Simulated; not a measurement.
## InGa3P4: balancing the decomposition

Theory: DFT PBE, scalar-relativistic, plane waves, PAW. All cells share a 420 eV cutoff and Γ-centred k meshes spaced at most about 0.3 Å⁻¹ (2π included). No spin polarisation.

Energies over the elements count from the elements' standard structures at the same level, with no fitted energy shifts. The references include black phosphorus.

These are static total energies at zero pressure. The reference form of P is held partly by dispersion forces, which this level lacks.

A trial structure of InGa3P4 (reached from: In and Ga ordered on zinc blende sites; relaxed: space group P-4m2 (No. 115), a = 3.965 Å, c = 11.288 Å) has a formation energy of -0.367 eV/atom. At its composition the lowest mixture among the elements and 6 reference phases computed alike (others may be missing) consists of these:

```
      phase             source  ΔE_f (eV/atom)
GaP (F-43m)  Materials Project          -0.432
InP (F-43m)  Materials Project          -0.245
```

Question: Write the balanced decomposition and find its energy per atom, per formula unit and per mole of formula units.

Answer: Balancing In, Ga and P gives InGa3P4 → 3 GaP + InP. The left side holds 8 atoms, and the products take 6/8 (GaP) and 2/8 (InP) of them. The mixture therefore lies at 6/8 × (-0.432) + 2/8 × (-0.245) = -0.385 eV/atom. The reaction energy is -0.385 − (-0.367) = -0.018 eV/atom. Times 8 atoms that is -0.144 eV per InGa3P4, and times 96.485 it is -14 kJ per mole of InGa3P4. Decomposition is downhill, so the trial structure is unstable against this mixture. A margin this small is within the errors of the functional.
